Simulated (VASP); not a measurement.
# B49N50 (a cell with a defect) in VASP: notebook, part 2 of 2

VASP 6.6.1. Earlier steps stand in the parts before.

## 3. Hyperfine couplings, HSE06, collinear spin, ferromagnetic start

POSCAR is that of step 2.

The input, INCAR.step1:

```
PREC = Accurate ; ENCUT = 420
EDIFF = 1E-5 ; ISMEAR = 0
SIGMA = 0.01 ; LREAL = F
LASPH = T ; NELM = 60
ALGO = Normal ; ISIF = 2
LWAVE = T ; LCHARG = F
ISPIN = 2 ; MAGMOM = 0.66 0 0.66 0 0 0 0 0 0 0 0 0 0 0 0 0 0 0 0 0 0 0 0 0 0 0 0 0 0 0 0 0 0 0 0 0 0 0 0 0 0.66 0 0 0 0 0 0 0 0 0 0 0 0 0 0 0 0 0 0 0 0 0 0 0 0 0 0 0 0 0 0 0 0 0 0 0 0 0 0 0 0 0 0 0 0 0 0 0 0 0 0 0 0 0 0 0 0 0 0
LORBIT = 11 ; NUPDOWN = 2
NELECT = 398 ; ISYM = 0
LDMATRIX = T ; NGYROMAG = 3.0777 13.663
LEFG = T ; QUAD_EFG = 20.44 0
GGA = PE ; LUSENCCL = F
```

The input, INCAR.step2:

```
PREC = Accurate ; ENCUT = 420
EDIFF = 1E-6 ; ISMEAR = 0
SIGMA = 0.01 ; LREAL = F
LASPH = T ; NELM = 60
ALGO = Normal ; ISIF = 2
LWAVE = F ; LCHARG = F
ISPIN = 2 ; MAGMOM = 0.66 0 0.66 0 0 0 0 0 0 0 0 0 0 0 0 0 0 0 0 0 0 0 0 0 0 0 0 0 0 0 0 0 0 0 0 0 0 0 0 0 0.66 0 0 0 0 0 0 0 0 0 0 0 0 0 0 0 0 0 0 0 0 0 0 0 0 0 0 0 0 0 0 0 0 0 0 0 0 0 0 0 0 0 0 0 0 0 0 0 0 0 0 0 0 0 0 0 0 0 0
LORBIT = 11 ; NUPDOWN = 2
GGA = PE ; LHFCALC = T
HFSCREEN = 0.2 ; PRECFOCK = Fast
LHYPERFINE = T ; NELECT = 398
ISYM = 0 ; LDMATRIX = T
NGYROMAG = 3.0777 13.663 ; LEFG = T
QUAD_EFG = 20.44 0 ; ISTART = 1
LUSENCCL = F
```

The input, KPOINTS:

```
Automatic mesh
0
Gamma
  1 1 1
```

Potentials or basis: VASP PAW PBE potentials, release 64 (N, B).

Launch:

```bash
> cat potpaw_PBE.64/N/POTCAR potpaw_PBE.64/B/POTCAR > POTCAR
> cp INCAR.step1 INCAR
> mpirun -np 1 vasp_std > vasp.out
> cp INCAR.step2 INCAR
> mpirun -np 1 vasp_std > vasp.out
```

OUTCAR:

```text
PREC = Accurate
   ENCUT = 420
   EDIFF = 1E-6
   ISMEAR = 0
   LREAL = F
   LASPH = T
   NELM = 60
   ISIF = 2
   ISPIN = 2
   LORBIT = 11
   NUPDOWN = 2
   GGA = PE
   LHFCALC = T
   HFSCREEN = 0.2
   PRECFOCK = Fast
   NELECT = 398
   ISYM = 0
   ISTART = 1

 ion  position               nearest neighbor table
   1  0.137  0.063  0.250-  60 1.40  58 1.40
   2  0.067  0.133  0.750-  51 1.44  91 1.44  53 1.44
   3  0.137  0.274  0.250-  52 1.40  62 1.40
[... 1627 lines left out ...]

 Spin-spin contribution to zero-field splitting tensor (MHz)
 ---------------------------------------------------------------
      D_xx      D_yy      D_zz      D_xy      D_xz      D_yz
 ---------------------------------------------------------------
   -829.719  -829.487  1654.038    -2.218    -0.000    -0.000
 ---------------------------------------------------------------

 after diagonalization
 ---------------------------------------------
     D_diag          eigenvector (x,y,z)
 ---------------------------------------------
   -827.382       0.688    -0.725    -0.000
   -831.825       0.725     0.688     0.000
   1654.038      -0.000    -0.000     1.000
---------------------------------------------

 total charge

# of ion       s       p       d       tot
------------------------------------------
    1        1.258   2.581   0.000   3.839
    2        1.236   2.776   0.000   4.012
    3        1.258   2.581   0.000   3.839
    4        1.235   2.772   0.000   4.007
    5        1.236   2.757   0.000   3.993
    6        1.235   2.769   0.000   4.004
[... 91 lines left out ...]
   98        0.752   1.424   0.000   2.175
   99        0.747   1.400   0.000   2.147
--------------------------------------------------
tot         98.488 206.716   0.000 305.203

 magnetization (x)

# of ion       s       p       d       tot
------------------------------------------
    1        0.045   0.420   0.000   0.465
    2       -0.000  -0.000   0.000  -0.001
    3        0.045   0.420   0.000   0.465
    4       -0.000  -0.001   0.000  -0.001
    5        0.004   0.022   0.000   0.026
    6       -0.000  -0.000   0.000  -0.000
[... 91 lines left out ...]
   98       -0.000  -0.003   0.000  -0.003
   99       -0.000  -0.000   0.000  -0.000
--------------------------------------------------
tot          0.156   1.425   0.000   1.581
```

OUTCAR.step1:

```text
PREC = Accurate
   ENCUT = 420
   EDIFF = 1E-5
   ISMEAR = 0
   LREAL = F
   LASPH = T
   NELM = 60
   ISIF = 2
[... 1441 lines left out ...]
   98        0.747   1.440   0.000   2.186
   99        0.741   1.417   0.000   2.158
--------------------------------------------------
tot         98.067 207.112   0.000 305.179

 magnetization (x)

# of ion       s       p       d       tot
------------------------------------------
    1        0.039   0.394   0.000   0.433
    2       -0.000  -0.000   0.000  -0.000
    3        0.039   0.394   0.000   0.433
    4       -0.000  -0.000   0.000  -0.001
    5        0.003   0.025   0.000   0.029
    6        0.000  -0.000   0.000  -0.000
[... 91 lines left out ...]
   98        0.000   0.001   0.000   0.001
   99       -0.000  -0.000   0.000  -0.000
--------------------------------------------------
tot          0.145   1.404   0.000   1.549
```

OSZICAR.step1:

```text
N       E                     dE             d eps       ncg     rms          rms(c)
DAV:   1     0.188232634839E+04    0.18823E+04   -0.18245E+05  1008   0.126E+03
DAV:   2    -0.753508340023E+03   -0.26358E+04   -0.25159E+04  1238   0.309E+02
DAV:   3    -0.940636799667E+03   -0.18713E+03   -0.18516E+03  1152   0.869E+01
DAV:   4    -0.944813330849E+03   -0.41765E+01   -0.41612E+01  1192   0.134E+01
DAV:   5    -0.944923051263E+03   -0.10972E+00   -0.10963E+00  1152   0.204E+00    0.558E+01
DAV:   6    -0.866301861411E+03    0.78621E+02   -0.24232E+02  1032   0.267E+01    0.258E+01
DAV:   7    -0.859133030177E+03    0.71688E+01   -0.11738E+01  1072   0.650E+00    0.158E+01
DAV:   8    -0.857081625396E+03    0.20514E+01   -0.69668E+00  1072   0.485E+00    0.274E+00
DAV:   9    -0.857193722801E+03   -0.11210E+00   -0.29018E-01  1088   0.117E+00    0.118E+00
DAV:  10    -0.857198788702E+03   -0.50659E-02   -0.50651E-02  1104   0.440E-01    0.605E-01
DAV:  11    -0.857210600875E+03   -0.11812E-01   -0.11992E-02  1064   0.232E-01    0.221E-01
DAV:  12    -0.857212681589E+03   -0.20807E-02   -0.16673E-03  1120   0.991E-02    0.104E-01
DAV:  13    -0.857213309013E+03   -0.62742E-03   -0.62701E-04  1168   0.632E-02    0.603E-02
DAV:  14    -0.857213484982E+03   -0.17597E-03   -0.15401E-04  1096   0.276E-02    0.284E-02
DAV:  15    -0.857213522038E+03   -0.37056E-04   -0.35360E-05   904   0.128E-02    0.110E-02
DAV:  16    -0.857213528146E+03   -0.61084E-05   -0.86886E-06   736   0.697E-03
   1 F= -.85721353E+03 E0= -.85721353E+03  d E =-.934955E-20  mag=     2.0000
```

Wall time 52 min (1 × NVIDIA H100 80GB with 1 thread of AMD EPYC 7R13 (Zen 3), shared host); peak memory 1.7 GiB.

What came out:

```yaml
Free_energy: -998.4866 eV
Largest_force: 0.111 eV/Å
Net_moment: 2.00 μB per cell
Site_moments: N +0.47, -0.00, +0.03, +0.00, +0.01; B +0.00, -0.00 μB
Valence_electrons_inside_the_program's_atomic_spheres: N 3.84, 4.01, 3.99, 4.00; B 2.14, 2.17, 2.16, 2.15
```

Forces in eV/Å, atoms in the order of the input:
```
N    0.066 -0.038  0.000
N    0.000 -0.001  0.000
N    0.000  0.075  0.000
N   -0.014  0.014  0.000
N   -0.023 -0.041  0.000
N   -0.010  0.001  0.000
N   -0.031 -0.017  0.000
N   -0.004 -0.010  0.000
N   -0.046  0.001  0.000
N    0.005 -0.018  0.000
N   -0.024  0.039  0.000
N    0.019  0.004  0.000
N   -0.040 -0.022  0.000
N    0.014  0.014  0.000
N    0.023 -0.041  0.000
N    0.000  0.006  0.000
N    0.000  0.008  0.000
N   -0.001 -0.001  0.000
N    0.007 -0.003  0.000
N    0.005 -0.002  0.000
N    0.000  0.034  0.000
N    0.006  0.007  0.000
N    0.000  0.016  0.000
N    0.007  0.004  0.000
N    0.014 -0.007  0.000
N    0.010  0.001  0.000
N    0.031 -0.017  0.000
N    0.002 -0.002  0.000
N   -0.007 -0.003  0.000
N    0.000  0.003  0.000
N    0.024  0.039  0.000
N   -0.006  0.007  0.000
N   -0.001  0.016  0.000
N    0.000  0.002  0.000
N    0.000 -0.001  0.000
N    0.002  0.000  0.000
N    0.013 -0.008  0.000
N    0.004 -0.010  0.000
N    0.046  0.001  0.000
N   -0.005 -0.002  0.000
N   -0.066 -0.038  0.000
N   -0.019  0.004  0.000
N    0.040 -0.022  0.000
N   -0.007  0.004  0.000
N   -0.014 -0.007  0.000
N   -0.002  0.000  0.000
N   -0.013 -0.008  0.000
N    0.000 -0.010  0.000
N    0.000  0.046  0.000
N   -0.005 -0.018  0.000
B   -0.023  0.015  0.000
B   -0.056  0.096  0.000
B    0.000 -0.028  0.000
B    0.052  0.013  0.000
B    0.005 -0.008  0.000
B    0.037  0.038  0.000
B    0.004  0.002  0.000
B    0.055 -0.097  0.000
B   -0.005  0.009  0.000
B    0.111  0.000  0.000
B   -0.010  0.000  0.000
B    0.056  0.096  0.000
B   -0.014 -0.008  0.000
B    0.000  0.004  0.000
B   -0.005 -0.008  0.000
B    0.003  0.003  0.000
B    0.000 -0.002  0.000
B    0.005 -0.003  0.000
B   -0.001  0.001  0.000
B   -0.014 -0.052  0.000
B    0.000 -0.004  0.000
B   -0.004 -0.002  0.000
B   -0.006 -0.007  0.000
B   -0.052  0.013  0.000
B   -0.008 -0.001  0.000
B   -0.003  0.002  0.000
B   -0.004  0.002  0.000
B    0.000 -0.004  0.000
B    0.000  0.001  0.000
B    0.014 -0.052  0.000
B    0.010  0.000  0.000
B    0.000 -0.011  0.000
B    0.006 -0.007  0.000
B   -0.009  0.005  0.000
B    0.000  0.000  0.000
B   -0.037  0.038  0.000
B   -0.004  0.008  0.000
B   -0.005 -0.003  0.000
B    0.005  0.009  0.000
B   -0.111  0.000  0.000
B    0.023  0.015  0.000
B    0.004 -0.002  0.000
B    0.014 -0.008  0.000
B    0.009  0.005  0.000
B    0.008 -0.001  0.000
B    0.000  0.005  0.000
B    0.004  0.008  0.000
B   -0.054 -0.097  0.000
B    0.000  0.016  0.000
```

Electric field gradients, principal values (V/Å²):
```
atom      Vxx      Vyy     Vzz
 1 N  -19.130  -24.888  44.018
 2 N    3.986    3.993  -7.979
 3 N  -19.130  -24.890  44.019
 4 N    3.609    4.333  -7.943
 5 N    2.566    5.347  -7.913
 6 N    3.413    3.731  -7.144
 7 N    3.096    3.201  -6.297
 8 N    3.414    3.731  -7.145
 9 N    2.564    5.350  -7.915
10 N    3.612    4.331  -7.943
11 N    2.569    5.347  -7.917
12 N    3.613    4.330  -7.943
13 N    2.745    4.571  -7.316
14 N    3.612    4.331  -7.943
15 N    2.567    5.348  -7.915
16 N    3.528    3.966  -7.494
17 N    2.463    3.227  -5.690
18 N    3.594    3.693  -7.287
19 N    2.464    3.231  -5.695
20 N    3.535    3.961  -7.496
21 N    3.095    3.201  -6.296
22 N    3.412    3.732  -7.143
23 N    2.949    3.535  -6.484
24 N    3.317    3.846  -7.163
25 N    2.948    3.537  -6.484
26 N    3.412    3.731  -7.143
27 N    3.096    3.201  -6.297
28 N    3.593    3.693  -7.286
29 N    2.463    3.230  -5.693
30 N    3.594    3.695  -7.289
31 N    2.567    5.349  -7.917
32 N    3.413    3.732  -7.145
33 N    2.949    3.536  -6.485
34 N    3.388    3.486  -6.873
35 N    3.467    3.469  -6.936
36 N    3.390    3.486  -6.877
37 N    2.954    3.533  -6.487
38 N    3.414    3.732  -7.146
39 N    2.566    5.351  -7.916
40 N    3.533    3.964  -7.496
41 N  -19.130  -24.886  44.016
42 N    3.614    4.328  -7.942
43 N    2.744    4.572  -7.316
44 N    3.317    3.846  -7.163
45 N    2.949    3.536  -6.485
46 N    3.390    3.485  -6.875
47 N    2.950    3.537  -6.487
48 N    3.316    3.846  -7.162
49 N    2.749    4.570  -7.319
50 N    3.611    4.331  -7.942
51 B  -17.869  -20.025  37.894
52 B  -12.437  -23.103  35.540
53 B  -17.870  -20.024  37.894
54 B  -17.683  -19.659  37.342
55 B  -17.946  -19.601  37.547
56 B  -17.684  -19.658  37.342
57 B  -18.594  -18.924  37.519
58 B  -12.438  -23.102  35.540
59 B  -17.947  -19.600  37.547
60 B  -12.436  -23.104  35.540
61 B  -17.945  -19.601  37.547
62 B  -12.437  -23.103  35.540
63 B  -17.927  -19.560  37.486
64 B  -17.279  -19.779  37.058
65 B  -17.946  -19.601  37.547
66 B  -18.654  -18.709  37.363
67 B  -18.430  -19.088  37.518
68 B  -17.277  -19.781  37.058
69 B  -18.428  -19.090  37.518
70 B  -17.683  -19.659  37.342
71 B  -18.595  -18.923  37.518
72 B  -16.876  -20.449  37.325
73 B  -18.446  -19.019  37.465
74 B  -17.683  -19.659  37.342
75 B  -18.445  -19.020  37.464
76 B  -18.654  -18.709  37.363
77 B  -18.595  -18.924  37.519
78 B  -18.654  -18.708  37.363
79 B  -18.428  -19.091  37.518
80 B  -17.683  -19.659  37.342
81 B  -17.945  -19.601  37.547
82 B  -18.416  -19.113  37.530
83 B  -18.446  -19.019  37.465
84 B  -18.414  -19.115  37.529
85 B  -18.682  -18.683  37.364
86 B  -17.684  -19.658  37.342
87 B  -18.445  -19.020  37.465
88 B  -17.277  -19.781  37.058
89 B  -17.947  -19.600  37.547
90 B  -12.436  -23.104  35.540
91 B  -17.870  -20.024  37.894
92 B  -16.876  -20.449  37.325
93 B  -17.926  -19.560  37.486
94 B  -18.414  -19.115  37.529
95 B  -18.445  -19.020  37.464
96 B  -16.876  -20.449  37.324
97 B  -18.445  -19.020  37.465
98 B  -12.437  -23.103  35.540
99 B  -17.927  -19.560  37.487
```

Hyperfine coupling, principal values (MHz):
```tsv
atom	values
1 N	55.3, 53.7, 98.4
2 N	-0.5, -0.1, -0.5
3 N	55.3, 53.7, 98.4
4 N	-0.1, 0.0, -0.2
5 N	4.7, 4.6, 7.5
6 N	0.1, 0.0, -0.1
7 N	0.2, 0.2, 0.8
8 N	0.1, 0.0, -0.1
9 N	4.7, 4.6, 7.5
10 N	-0.1, 0.0, -0.2
11 N	4.7, 4.6, 7.5
12 N	-0.1, 0.0, -0.2
13 N	0.7, 0.2, 1.4
14 N	-0.1, 0.0, -0.2
15 N	4.7, 4.6, 7.5
16 N	0.0, 0.0, -0.1
17 N	0.1, 0.0, 0.2
18 N	0.0, 0.0, 0.0
19 N	0.1, 0.0, 0.2
20 N	0.0, 0.0, -0.1
21 N	0.2, 0.2, 0.8
22 N	0.1, 0.0, -0.1
23 N	0.0, 0.0, 0.1
24 N	0.0, 0.0, 0.0
25 N	0.0, 0.0, 0.1
26 N	0.1, 0.0, -0.1
27 N	0.2, 0.2, 0.8
28 N	0.0, 0.0, 0.0
29 N	0.1, 0.0, 0.2
30 N	0.0, 0.0, 0.0
31 N	4.7, 4.6, 7.5
32 N	0.1, 0.0, -0.1
33 N	0.0, 0.0, 0.1
34 N	0.0, 0.0, 0.0
35 N	0.0, 0.0, -0.1
36 N	0.0, 0.0, 0.0
37 N	0.0, 0.0, 0.1
38 N	0.1, 0.0, -0.1
39 N	4.7, 4.6, 7.5
40 N	0.0, 0.0, -0.1
41 N	55.3, 53.7, 98.4
42 N	-0.1, 0.0, -0.2
43 N	0.7, 0.2, 1.4
44 N	0.0, 0.0, 0.0
45 N	0.0, 0.0, 0.1
46 N	0.0, 0.0, 0.0
47 N	0.0, 0.0, 0.1
48 N	0.0, 0.0, 0.0
49 N	0.7, 0.2, 1.4
50 N	-0.1, 0.0, -0.2
51 B	-0.7, -0.4, 1.3
52 B	3.7, -3.5, -5.8
53 B	-0.7, -0.4, 1.3
54 B	0.8, 0.6, 2.4
55 B	0.2, 0.1, -0.4
56 B	0.8, 0.6, 2.4
57 B	-0.2, 0.0, 0.2
58 B	3.7, -3.5, -5.8
59 B	0.2, 0.1, -0.4
60 B	3.7, -3.5, -5.8
61 B	0.2, 0.1, -0.4
62 B	3.7, -3.5, -5.8
63 B	0.4, 0.0, -0.4
64 B	-1.5, -0.1, -1.9
65 B	0.2, 0.1, -0.4
66 B	-0.3, 0.1, -0.5
67 B	-0.1, 0.0, 0.1
68 B	-1.5, -0.1, -1.9
69 B	-0.1, 0.0, 0.1
70 B	0.8, 0.6, 2.4
71 B	-0.2, 0.0, 0.2
72 B	-0.9, -0.2, -1.1
73 B	-0.2, 0.0, 0.2
74 B	0.8, 0.6, 2.4
75 B	-0.2, 0.0, 0.2
76 B	-0.3, 0.1, -0.5
77 B	-0.2, 0.0, 0.2
78 B	-0.3, 0.1, -0.5
79 B	-0.1, 0.0, 0.1
80 B	0.8, 0.6, 2.4
81 B	0.2, 0.1, -0.4
82 B	-0.1, 0.0, 0.3
83 B	-0.2, 0.0, 0.2
84 B	-0.1, 0.0, 0.3
85 B	0.0, 0.0, -0.1
86 B	0.8, 0.6, 2.4
87 B	-0.2, 0.0, 0.2
88 B	-1.5, -0.1, -1.9
89 B	0.2, 0.1, -0.4
90 B	3.7, -3.5, -5.8
91 B	-0.7, -0.4, 1.3
92 B	-0.9, -0.2, -1.1
93 B	0.4, 0.0, -0.4
94 B	-0.1, 0.0, 0.3
95 B	-0.2, 0.0, 0.2
96 B	-0.9, -0.2, -1.1
97 B	-0.2, 0.0, 0.2
98 B	3.7, -3.5, -5.8
99 B	0.4, 0.0, -0.4
```

Caveat: the cell carries a net charge on a neutralising background, which shifts energy and pressure; the PAW data sets were made with another functional, which shifts forces and pressure a little; the total moment is fixed, so each spin has its own Fermi level.
